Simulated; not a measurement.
An input:

```yaml
crystal:
  lattice:
    - [3.7125143199, 0.0, 0.0]
    - [-1.85625716, 3.215131713, 0.0]
    - [0.0, 0.0, 12.1552212056]
  atoms:
    - { symbol: Pr, position: [0.0, 1.0, 1.0], spin: 2.516 }
    - { symbol: Pr, position: [0.0, 1.0, 0.5], spin: 2.516 }
    - { symbol: Pr, position: [0.3333333333, 0.6666666667, 0.75], spin: 2.5 }
    - { symbol: Pr, position: [0.6666666667, 0.3333333333, 0.25], spin: 2.5 }
hamiltonian:
  xc: rpbe
  pseudopotentials:
    kind: paw
    paw:
      Pr: "pseudopotentials/Pr.paw"
basis:
  ecutwfc: 420
  fft_grid_basis: typed
kpoints:
  mp_grid: { grid: [13, 13, 4], shift: [0, 0, 0] }
magnetization:
  spin_polarized: true
scf:
  occupations: { method: fermi_dirac, width: 0.05 }
output:
  stress: true
```

Terminal output

```
band count auto-derived: 59 (N_el = 52.0; filled up to band 26; 38 by the electrons, moments and atoms)
Engine: dft, x86_64-unknown-linux-gnu
Pseudopotentials: kind: paw
Pseudopotential: Pr, paw, valence charge 13, recommended cutoff 420 eV (normal) 
Functional definition: RPBE
  parameter kappa = 0.804
  parameter beta = 0.06672455060314922
  exchange = rpbe_x(kappa = kappa, mu = beta*pi^2/3)
  correlation = pbe_c(beta = beta)
Crystal: 4 atoms, lattice volume = 145.087 Å³
Basis set: ecut = 420 eV, 2837 PW (Γ)
Bands: 59, of which v1, the nominal top of the filled ones, is band 26 counted from 1 (25 counted from 0)
Symmetry: 24 space group operations
Space group: P63/mmc (ITA 194), of the structure as read, at distance tolerance 5.3e-5 Å
Magnetic group: BNS 194.263 (UNI 1493), of the structure as read, at distance tolerance 5.3e-5 Å
k-points: 63 of 676
Non-local potential: Pr, projectors of the file, l = 0: 3, l = 1: 2, l = 2: 2, l = 3: 3
PAW form: soft (Blöchl's): semilocal exchange-correlation on the pseudo side does not see the compensation charge
PAW frozen core: Pr, regenerated for the run's functional, and the local potential with it (the file was generated under x = pbe(κ = 0.804, μ = 0.2195149727645171), c = pbe(β = 0.06672455060314922))
PAW one-centre angular grid: Pr, 590 points (default); XC on 64 Gauss nodes
Initial density: superposition of atomic densities (chi_scale 0.1, normalization cell)
Starting moments: Σ|m| = 10.032 μB on 4 of 4 sites
Initial wavefunctions: pseudopotential atomic-orbital guess
Functional: x = rpbe, c = pbe(β = 0.06672455060314922)
iter 1 solved again at ethr=4.90e-4 eV; its pass at ethr=3.10e-3 eV (dr2=2.55e-1 eV) is discarded
SCF iter   1: F=—  HF=-27775.286132 eV  |F-HF|=—  |Δ(HF+E_count)|=         —  Δρ=3.38e-2 (↑3.03e-2 ↓3.38e-2)  dr2=2.60e-1  dr2_m=1.31e0  M=9.860 μB ∫|m|=9.860 μB  β_m=0.30  ethr=4.90e-4  ⟨swp⟩=1.2  Hψ=32381  notcnv=0
Mixer restart at iter 1: flushing history
spin=Collinear: Kerker preconditioning applied to the charge; magnetization (m = ρ↑ − ρ↓) channel mixes plain (no charge-response kernel on spin).
SCF iter   2: F=—  HF=-27775.955563 eV  |F-HF|=—  |Δ(HF+E_count)|=         —  Δρ=2.42e-2 (↑2.34e-2 ↓2.42e-2)  dr2=6.73e-2  dr2_m=7.40e-1  M=10.032 μB ∫|m|=10.032 μB  β_m=0.30  ethr=4.90e-4  ⟨swp⟩=2.0  Hψ=13440  notcnv=0
...
SCF iter   9: F=—  HF=-27777.752709 eV  |F-HF|=—  |Δ(HF+E_count)|=   4.26e-8  Δρ=5.27e-6 (↑5.27e-6 ↓5.84e-7)  dr2=5.86e-8  dr2_m=8.99e-9  M=10.972 μB ∫|m|=10.972 μB  ethr=1.92e-10  ⟨swp⟩=1.5  Hψ=36184  notcnv=0
SCF iter  10: F=-27777.752709 eV  HF=-27777.752709 eV  |F-HF|=2.40e-10  |Δ(HF+E_count)|=   8.93e-9  Δρ=3.13e-7 (↑3.13e-7 ↓1.58e-7)  dr2=2.80e-10  dr2_m=3.04e-11  M=10.972 μB ∫|m|=10.972 μB  ethr=1.81e-10  ⟨swp⟩=1.0  Hψ=35941  notcnv=0
SCF iter  11: F=-27777.752709 eV  HF=-27777.752709 eV  |F-HF|=2.18e-10  |Δ(HF+E_count)|=  4.00e-11  Δρ=3.13e-7 (↑3.13e-7 ↓1.64e-7)  dr2=2.69e-10  dr2_m=3.14e-11  M=10.972 μB ∫|m|=10.972 μB  ethr=1.00e-12  ⟨swp⟩=1.0  Hψ=50631  notcnv=0
SCF 2 converged in 11 iterations: F = -27777.752709 eV  dr2 = 2.69e-10
iter 1 solved again at ethr=1.00e-12 eV; its pass at ethr=3.10e-3 eV (dr2=2.85e-10 eV) is discarded
SCF iter   1: F=—  HF=-27777.752709 eV  |F-HF|=—  |Δ(HF+E_count)|=         —  Δρ=3.13e-7 (↑3.13e-7 ↓1.64e-7)  dr2=2.70e-10  dr2_m=3.14e-11  M=10.972 μB ∫|m|=10.972 μB  β_m=0.30  ethr=1.00e-12  ⟨swp⟩=4.5  Hψ=82538  notcnv=0
spin=Collinear: Kerker preconditioning applied to the charge; magnetization (m = ρ↑ − ρ↓) channel mixes plain (no charge-response kernel on spin).
SCF iter   2: F=-27777.752709 eV  HF=-27777.752709 eV  |F-HF|=4.37e-10  |Δ(HF+E_count)|=  1.46e-11  Δρ=6.33e-7 (↑6.33e-7 ↓1.45e-7)  dr2=5.55e-10  dr2_m=1.68e-10  M=10.972 μB ∫|m|=10.972 μB  ethr=1.00e-12  ⟨swp⟩=4.1  Hψ=30676  notcnv=0
SCF 3 converged in 2 iterations: F = -27777.752709 eV  dr2 = 5.55e-10
Symmetry: 2 space group operations
k-points: 189 of 676 (time reversal used)
iter 1 solved again at ethr=1.12e-12 eV; its pass at ethr=1.92e-6 eV (dr2=5.82e-10 eV) is discarded
SCF iter   1: F=—  HF=-27777.752709 eV  |F-HF|=—  |Δ(HF+E_count)|=         —  Δρ=6.43e-7 (↑6.43e-7 ↓1.38e-7)  dr2=5.84e-10  dr2_m=1.69e-10  M=10.972 μB ∫|m|=10.972 μB  ethr=1.12e-12  ⟨swp⟩=1.0  Hψ=102098  notcnv=0
spin=Collinear: Kerker preconditioning applied to the charge; magnetization (m = ρ↑ − ρ↓) channel mixes plain (no charge-response kernel on spin).
SCF iter   2: F=—  HF=-27777.752709 eV  |F-HF|=—  |Δ(HF+E_count)|=   1.45e-8  Δρ=2.01e-5 (↑2.01e-5 ↓7.72e-7)  dr2=9.73e-7  dr2_m=1.32e-7  M=10.972 μB ∫|m|=10.972 μB  β_m=0.30  ethr=1.12e-12  ⟨swp⟩=6.3  Hψ=54836  notcnv=0
SCF iter   3: F=—  HF=-27777.752710 eV  |F-HF|=—  |Δ(HF+E_count)|=   8.86e-7  Δρ=1.85e-4 (↑1.85e-4 ↓1.07e-6)  dr2=7.77e-5  dr2_m=1.13e-5  M=10.972 μB ∫|m|=10.972 μB  β_m=0.17  ethr=1.12e-12  ⟨swp⟩=3.5  Hψ=48008  notcnv=0  recentre
SCF iter   4: F=-27777.752709 eV  HF=-27777.752709 eV  |F-HF|=4.93e-8  |Δ(HF+E_count)|=   8.99e-7  Δρ=4.16e-6 (↑4.16e-6 ↓3.16e-7)  dr2=4.95e-8  dr2_m=5.65e-9  M=10.972 μB ∫|m|=10.972 μB  ethr=1.12e-12  ⟨swp⟩=1.0  Hψ=64124  notcnv=0
SCF 4 converged in 4 iterations: F = -27777.752709 eV  dr2 = 4.95e-8
iter 1 solved again at ethr=1.12e-12 eV; its pass at ethr=1.92e-6 eV (dr2=5.82e-10 eV) is discarded
SCF iter   1: F=—  HF=-27777.752709 eV  |F-HF|=—  |Δ(HF+E_count)|=         —  Δρ=6.43e-7 (↑6.43e-7 ↓1.38e-7)  dr2=5.84e-10  dr2_m=1.69e-10  M=10.972 μB ∫|m|=10.972 μB  ethr=1.12e-12  ⟨swp⟩=1.0  Hψ=101913  notcnv=0
spin=Collinear: Kerker preconditioning applied to the charge; magnetization (m = ρ↑ − ρ↓) channel mixes plain (no charge-response kernel on spin).
SCF iter   2: F=—  HF=-27777.756691 eV  |F-HF|=—  |Δ(HF+E_count)|=   3.98e-3  Δρ=1.11e-3 (↑1.11e-3 ↓2.96e-4)  dr2=5.86e-3  dr2_m=3.93e-4  M=10.947 μB ∫|m|=10.947 μB  ethr=1.92e-6  ⟨swp⟩=1.0  Hψ=85665  notcnv=0
SCF iter   3: F=—  HF=-27777.765334 eV  |F-HF|=—  |Δ(HF+E_count)|=   8.64e-3  Δρ=2.94e-3 (↑2.94e-3 ↓3.21e-4)  dr2=1.22e-2  dr2_m=2.89e-3  M=11.064 μB ∫|m|=11.064 μB  ethr=1.92e-6  ⟨swp⟩=1.0  Hψ=64765  notcnv=0
SCF iter   4: F=—  HF=-27777.809742 eV  |F-HF|=—  |Δ(HF+E_count)|=   4.44e-2  Δρ=3.75e-2 (↑3.75e-2 ↓5.70e-4)  dr2=3.39e0  dr2_m=4.61e-1  M=10.915 μB ∫|m|=10.915 μB  ethr=1.92e-6  ⟨swp⟩=1.0  Hψ=65488  notcnv=0
SCF iter   5: F=—  HF=-27777.770217 eV  |F-HF|=—  |Δ(HF+E_count)|=   3.95e-2  Δρ=6.32e-4 (↑6.32e-4 ↓8.17e-5)  dr2=7.13e-4  dr2_m=1.28e-4  M=10.973 μB ∫|m|=10.973 μB  ethr=1.92e-6  ⟨swp⟩=1.0  Hψ=64617  notcnv=0
SCF iter   6: F=—  HF=-27777.770784 eV  |F-HF|=—  |Δ(HF+E_count)|=   5.67e-4  Δρ=3.34e-3 (↑3.34e-3 ↓5.21e-5)  dr2=2.65e-2  dr2_m=3.65e-3  M=10.983 μB ∫|m|=10.983 μB  ethr=1.92e-6  ⟨swp⟩=1.0  Hψ=55636  notcnv=0
```

The calculation hadn't finished when its time ran out.

The f occupation was not exhaustively searched.

Timing: the RPBE equation of state behind this (4 atoms in its input) was stopped at its time limit after 14 min of wall time on 4 threads (processor not recorded). The program was a development build.
